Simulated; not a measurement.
Method: DFT PBE, scalar-relativistic, plane waves, PAW. Settings: cutoff 420 eV, Γ-centred meshes spaced at most about 0.3 Å⁻¹, and about 0.25 Å⁻¹ or finer for metals (2π included), Gaussian smearing. No spin polarisation.

Each guess is relaxed in cell and atoms at zero pressure, on a coarse mesh first where it starts far from rest and then on a converged one. The steps can't lower the symmetry of the start, but it can rise. Energies are static (0 K, no zero-point motion).

Two unrelaxed guesses for SnGe2P2:

A.

```yaml
crystal:
  lattice:
    - [4.36182, 0.00000, 0.00000]
    - [0.00000, 4.36182, 0.00000]
    - [0.00000, 0.00000, 6.69534]
  atoms:
    - { symbol: Sn, position: [0.50000, 0.50000, 0.00000] }
    - { symbol: Ge, position: [0.00000, 0.00000, 0.32560] }
    - { symbol: Ge, position: [0.00000, 0.00000, 0.67440] }
    - { symbol: P, position: [0.00000, 0.00000, 0.88572] }
    - { symbol: P, position: [0.00000, 0.00000, 0.11428] }
```

B.

```yaml
crystal:
  lattice:
    - [4.91324, 0.00000, 0.00000]
    - [0.00000, 4.91324, 0.00000]
    - [0.00000, 0.00000, 10.38475]
  atoms:
    - { symbol: Sn, position: [0.00000, 0.50000, 0.00000] }
    - { symbol: Sn, position: [0.50000, 0.00000, 0.50000] }
    - { symbol: Ge, position: [0.00000, 0.50000, 0.50000] }
    - { symbol: Ge, position: [0.50000, 0.00000, 0.00000] }
    - { symbol: Ge, position: [0.00000, 0.00000, 0.00000] }
    - { symbol: Ge, position: [0.00000, 0.00000, 0.50000] }
    - { symbol: P, position: [0.00000, 0.00000, 0.25000] }
    - { symbol: P, position: [0.00000, 0.00000, 0.75000] }
    - { symbol: P, position: [0.50000, 0.50000, 0.25000] }
    - { symbol: P, position: [0.50000, 0.50000, 0.75000] }
```

Question: Do they relax into the same structure? If not, which is lower?

Answer: No. A ends lower, by 0.36 eV/atom. A: P4/mmm at 25.5 Å³/atom → P4/mmm at 23.4 Å³/atom; B: P4_2/mmc at 25.1 Å³/atom → P4_2/mmc at 24.8 Å³/atom. The shortest distance is 2.38 Å (Ge–P) in the end of A and 2.25 Å (Ge–P) in the end of B. The end of B holds Ge–Ge chains (shortest 2.62 Å); in the end of A the shortest Ge–Ge distance is 3.06 Å. End of A. Conventional cell: a = 3.242 Å, c = 11.128 Å. Sn has 8 P at 2.83 Å and 4 Sn at 3.24 Å; around Ge lies 1 P at 2.38 Å; P has 1 Ge at 2.38 Å and 4 Sn at 2.83 Å. End of B. Conventional cell: a = 5.247 Å, c = 9.005 Å. Sn has 2 Ge at 2.62 Å and 8 P at 3.46 Å; Ge on its first site is surrounded by 2 Ge at 2.62 Å and 8 P at 3.46 Å; P on its first site has 2 Ge at 2.25 Å, 4 Ge at 3.46 Å, 4 Sn at 3.46 Å and 4 P at 3.71 Å; 2 more sites not described.

Ends held by symmetry can be saddle points. Neither end is the lowest form computed: that has space group I4/mmm (No. 139) and lies 0.36 eV/atom below the better end. Even the lowest of the cells shown lies +0.58 eV/atom against the elements. No dispersion correction is applied, so the spacing and binding between layers, chains or molecules are poorly described (P4/mmm), and this can change margins and order among such cells. Some structure types and database cells were kept out of the candidates from the start, so a known form may be missing.
